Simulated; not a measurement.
Below is a relaxed structure of Al3Ga2Sb5. The cell was found from a structure generator's guess, not taken from experiment.

All numbers below come from an electronic-structure code, DFT PBE, scalar-relativistic, plane waves, PAW. Cutoff 420 eV, Γ-centred mesh, Gaussian smearing, no spin polarisation.

```
Al Ga Sb
1.0
     2.19974    1.27002   17.95487
    -2.19974    1.27002   17.95487
     0.00000   -2.54004   17.95487
Al Ga Sb
3 2 5
Direct
  0.05007 0.05007 0.05007
  0.84997 0.84997 0.84997
  0.25012 0.25012 0.25012
  0.44994 0.44994 0.44994
  0.64999 0.64999 0.64999
  0.99999 0.99999 0.99999
  0.39997 0.39997 0.39997
  0.79993 0.79993 0.79993
  0.19999 0.19999 0.19999
  0.60003 0.60003 0.60003
```

Formation energies are uncorrected and refer to the elements' standard structures at the same level.

Q: Find its symmetry and describe it.

A: R3m (No. 160), with Al and Ga ordered on zinc blende sites. Conventional cell: a = 4.399 Å, c = 53.865 Å. Al on its first site is surrounded by 4 Sb at 2.69–2.70 Å; Al on its second site has 4 Sb at 2.69–2.70 Å; Ga on its first site is surrounded by 4 Sb at 2.69 Å; around Sb on its first site lie 3 Ga at 2.69 Å and 1 Al at 2.70 Å; 6 more sites not described.

Q: How far does it lie from the elements in energy?

A: −0.168 eV/atom. A negative formation energy is needed for stability but isn't enough: competing phases decide.

Q: Is it a metal?

A: No, the gap on the 12×12×12 mesh is 0.29 eV.

The last run used a 12×12×12 mesh for its 10-atom cell and Gaussian smearing of 0.01 eV. Spin–orbit coupling, which can matter for Sb, is left out. Kohn–Sham gaps at this level usually fall short of measured ones. The missing spin–orbit coupling can work the other way here. Small gaps are read on the mesh alone, and bands can cross between its points. A later test with randomly moved atoms came back to the same energy, though modes that don't fit the test's cell weren't probed.

Wall times with 10 atoms in the input, where recorded: PBE single point, 18 s; PBE cell relaxation (2 runs), 3 to 13 min each. They ran on 4 threads of Intel Xeon at 2.5 GHz (Skylake/Cascade Lake). Launch command: `dft run input.yaml --threads 4 --pin off --max-ram 8192MiB --backend cpu --events-out ev --progress --plain --runs-dir out`. The times give a sense of scale, and aren't a controlled comparison. The hosts were shared, so the times are rough. The program was a development build.
